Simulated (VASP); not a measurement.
# MgI₂: forms and broadenings of the independent-particle spectrum

MgI₂, P-3m1 (no. 164), 3 atoms in the cell. PBE, independent-particle dielectric function; PAW potentials I, Mg (PBE set).

## Input

INCAR.step1:
```
SYSTEM = MgI2
  EDIFF = 1E-8
  ENCUT = 230
  ISMEAR = 0
  KPAR = 4
  LASPH = .TRUE.
  LCHARG = .FALSE.
  LEPSILON = .TRUE.
  LWAVE = .FALSE.
  PREC = Accurate
  SIGMA = 0.02
```

INCAR.step2, as INCAR.step1 but for:
```
- LEPSILON = .TRUE.
- LWAVE = .FALSE.
+ LWAVE = .TRUE.
+ NBANDS = 48
```

INCAR.step3, as INCAR.step2 but for:
```
- EDIFF = 1E-8
- LWAVE = .TRUE.
+ ALGO = None
+ CSHIFT = 0.1
+ EDIFF = 1E-7
+ ISTART = 1
+ LOPTICS = .TRUE.
+ LWAVE = .FALSE.
+ NEDOS = 2000
+ NELM = 1
```

INCAR.step4, as INCAR.step3 but for:
```
+ LNABLA = .TRUE.
```

INCAR.step5, as INCAR.step4 but for:
```
- LNABLA = .TRUE.
+ IPEAD = 2
+ LPEAD = .TRUE.
```

INCAR.step6, as INCAR.step5 but for:
```
- IPEAD = 2
+ IPEAD = 1
```

INCAR.step7 changes the same tag again: IPEAD = 4.

INCAR.step8, as INCAR.step7 but for:
```
- CSHIFT = 0.1
- IPEAD = 4
- LPEAD = .TRUE.
+ CSHIFT = 0.5
```

INCAR.step9, as INCAR.step8 but for:
```
- CSHIFT = 0.5
+ CSHIFT = 0.01
```

INCAR.step10 changes the same tag again: CSHIFT = 0.3.

INCAR.step11, as INCAR.step10 but for:
```
- CSHIFT = 0.3
- ISMEAR = 0
+ CSHIFT = 0.1
+ ISMEAR = -5
```

INCAR.step12, as INCAR.step11 but for:
```
- ISMEAR = -5
- SIGMA = 0.02
+ ISMEAR = 0
+ SIGMA = 0.2
```

INCAR.step13, as INCAR.step12 but for:
```
- SIGMA = 0.2
+ OMEGAMAX = 12
+ SIGMA = 0.02
```

INCAR.step14, as INCAR.step13 but for:
```
- OMEGAMAX = 12
+ OMEGAMAX = 60
```

KPOINTS:
```
k-points
0
Gamma
  8 8 6
```

POSCAR:
```
MgI2
1.0
    4.1400000000      0.0000000000      0.0000000000
   -2.0700000000      3.5853451717      0.0000000000
    0.0000000000      0.0000000000      6.8800000000
I Mg
2 1
Direct
    0.6666666667      0.3333333333      0.7500000000
    0.3333333333      0.6666666667      0.2500000000
    0.0000000000      0.0000000000      0.0000000000
```

Commands (each step's output is kept before the next begins):
```
cat potpaw_PBE.64/I/POTCAR potpaw_PBE.64/Mg/POTCAR > POTCAR
cp INCAR.step1 INCAR
mpirun -np 4 vasp_std > vasp.out
rm WAVECAR CHG
cp INCAR.step2 INCAR
mpirun -np 4 vasp_std > vasp.out
cp INCAR.step3 INCAR
mpirun -np 4 vasp_std > vasp.out
cp INCAR.step4 INCAR
mpirun -np 4 vasp_std > vasp.out
cp INCAR.step5 INCAR
mpirun -np 4 vasp_std > vasp.out
cp INCAR.step6 INCAR
mpirun -np 4 vasp_std > vasp.out
cp INCAR.step7 INCAR
mpirun -np 4 vasp_std > vasp.out
cp INCAR.step8 INCAR
mpirun -np 4 vasp_std > vasp.out
cp INCAR.step9 INCAR
mpirun -np 4 vasp_std > vasp.out
cp INCAR.step10 INCAR
mpirun -np 4 vasp_std > vasp.out
cp INCAR.step11 INCAR
mpirun -np 4 vasp_std > vasp.out
cp INCAR.step12 INCAR
mpirun -np 4 vasp_std > vasp.out
cp INCAR.step13 INCAR
mpirun -np 4 vasp_std > vasp.out
cp INCAR.step14 INCAR
mpirun -np 4 vasp_std > vasp.out
```

## Result

- Direct gap on the mesh (eV): 3.63
- Gap on the mesh (eV): 3.45
- Bands: 48

One ground state, settings moved in the last step alone:

| Settings | ε at zero frequency | Mean energy of the absorption, weighted by Im ε (eV) | Time (s) |
|---|---|---|---|
| longitudinal form, CSHIFT 0.1 | 4.93 | 7.04 | 2 |
| transversal form (LNABLA) | 5.11 | 7.07 | 2 |
| finite differences (LPEAD), order 2 | 4.91 | 7.06 | 4 |
| finite differences (LPEAD), order 1 | 4.79 | 7.14 | 4 |
| finite differences (LPEAD), order 4 | 4.93 | 7.04 | 6 |
| CSHIFT 0.5 | 4.91 | 7.01 | 2 |
| CSHIFT 0.3 | 4.93 | 7.02 | 2 |
| tetrahedron method | 4.89 | 7.09 | 3 |
| SIGMA 0.2 | 4.94 | 7.04 | 3 |
| OMEGAMAX 12, which cuts the spectrum short | 4.76 | 7.02 | 3 |
| OMEGAMAX 60 | 4.93 | 7.04 | 2 |

The mean energy covers the spectrum up to 12 eV.

On the same mesh, density-functional perturbation theory with local fields gives ε = 4.40.

Limits: The 8×8×6 mesh is coarse for a spectrum: peaks stand apart that a denser mesh merges; spin-orbit coupling is left out, which can matter with atoms this heavy; ε and the spectrum are means over the tensor's diagonal, which can differ by direction here.

VASP 6.6.1 took 101 s on 4 cores (Intel Xeon Platinum 8488C (Sapphire Rapids)), a shared host.
